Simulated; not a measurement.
# Polymorphs of AlGa3Sb2

Theory: DFT PBE, scalar-relativistic, plane waves, PAW. Settings: cutoff 420 eV, Γ-centred meshes spaced at most about 0.3 Å⁻¹, and about 0.25 Å⁻¹ or finer for metals (2π included), Gaussian smearing. No spin polarisation.

The zero of energy is the elements' standard structures at the same level; no fitted shifts are applied.

Temperature and zero-point effects are left out. The comparison covers the computed candidates alone. The k mesh leaves some 4 meV/atom of noise in the energy of each metallic cell. Spin–orbit coupling, which can matter for Sb, is left out.

Invented guesses were relaxed alike, and ends that match in structure were merged. ΔE counts from the first row. Coordination counts Sb atoms around Al and Ga (those within 1.25 times the shortest such distance or 1.15 times the sum of covalent radii, 1.27 where that leaves under three; the shortest distance is added where it exceeds 1.18 times the sum of covalent radii; a slash parts the counts of unlike sites). The ends were matched against large subsets of the Crystallography Open Database and the Materials Project, so a missing match doesn't prove that a structure is unreported.

| # | reached from | type and space group | atoms | Å³/atom | coordination | ΔE (meV/atom) | gap on mesh (eV) | in databases |
| --- | --- | --- | --- | --- | --- | --- | --- | --- |
| 1 | Sr2AlIn3 type (P3m1) | P3m1 (No. 156) | 6 | 23.6 | Al 3, Ga 3 | 0 | 0.00 | no match |
| 2 | a cell proposed by chemical analogy | P-3m1 (No. 164) | 6 | 23.0 | Al 6, Ga 3/6 from 3.9 Å | 8 | 0.00 | no match |
| 3 | Dy2CuAg3 type (P4mm) | P4mm (No. 99) | 6 | 23.5 | Al 5, Ga 1/5 | 10 | 0.00 | no match |
| 4 | MnHg2S3 type (P3m1) | P3m1 (No. 156) | 6 | 28.9 | Al 6 from 4.3 Å, Ga 1/3/4 | 17 | 0.00 | no match |
| 5 | a cell proposed by chemical analogy | Ibam (No. 72) | 12 | 25.0 | Al 4, Ga 4 from 3.2 Å/1+4 | 43 | 0.00 | no match |
| 6 | random cell | Cmm2 (No. 35) | 6 | 25.3 | Al 2, Ga 2 from 3.1 Å/2+2 | 92 | 0.00 | no match |
| 7 | random cell | P6/mmm (No. 191) | 6 | 22.7 | Al 12 from 4.2 Å, Ga 2/6 | 112 | 0.00 | no match |
| 8 | Pr2GeRh3 type (R-3m) | R-3m (No. 166) | 6 | 22.0 | Al 6 from 3.5 Å, Ga 6 from 3.2 Å | 119 | 0.00 | no match |
| 9 | Zr2CoMo3 type (R-3m) | R-3m (No. 166) | 6 | 21.8 | Al 6 from 3.3 Å, Ga 6 from 3.2 Å | 121 | 0.00 | no match |
| 10 | LaAl3Pd2 type (P6/mmm) | P6/mmm (No. 191) | 6 | 24.6 | Al 6 from 3.2 Å, Ga 4 from 3.2 Å | 227 | 0.00 | no match |
| 11 | random cell | P6/mmm (No. 191) | 6 | 35.2 | Al 2, Ga 4 from 3.8 Å | 418 | 0.00 | no match |
| 12 | random cell | P6/mmm (No. 191) | 6 | 35.6 | Al 2, Ga 2/6 from 3.9 Å | 602 | 0.00 | no match |

The lowest: Space group P3m1 (No. 156), trigonal, a = 4.121 Å, c = 9.629 Å. Al has 3 Sb at 2.80 Å, 3 Ga at 2.86 Å and 1 Ga at 3.21 Å; Ga on its first site is surrounded by 3 Al at 2.86 Å, 3 Sb at 2.89 Å and 1 Ga at 3.25 Å; around Ga on its second site lie 3 Ga at 2.86 Å, 3 Sb at 2.87 Å and 1 Ga at 3.25 Å; around Ga on its third site lie 3 Ga at 2.86 Å, 3 Sb at 2.94 Å and 1 Al at 3.21 Å; Sb on its first site has 3 Al at 2.80 Å and 3 Ga at 2.94 Å; 1 more site not described. Its energy over the elements is +0.05 eV/atom. A positive value: parting into the elements would lower its energy. An observed structure of this formula, if there is one, may be missing.

```
Al Ga Sb
1.0
     4.12052    0.00000    0.00000
    -2.06026    3.56848    0.00000
     0.00000    0.00000    9.62883
Al Ga Sb
1 3 2
Direct
  0.33333 0.66667 0.58602
  0.66667 0.33333 0.42082
  0.66667 0.33333 0.08375
  0.33333 0.66667 0.91908
  0.00000 0.00000 0.74012
  0.00000 0.00000 0.25022
```

The second: Space group P-3m1 (No. 164), trigonal, a = 4.124 Å, c = 9.358 Å. Al has 6 Sb at 2.89 Å, 6 Ga at 4.04 Å, 6 Al at 4.12 Å and 2 Ga at 4.68 Å; around Ga on a site of symmetry 3m lie 3 Ga at 2.77 Å and 3 Sb at 2.88 Å; Ga on a site of symmetry -3m is surrounded by 6 Ga at 2.77 Å; around Sb lie 3 Ga at 2.88 Å and 3 Al at 2.89 Å. Counting Sb atoms around Al and Ga, the first has Al 3, Ga 3 and the second has Al 6, Ga 3/6 from 3.9 Å. Cells relaxed within their symmetry can be saddle points. Some candidate types were left out of the draw beforehand, so a known form may be missing.
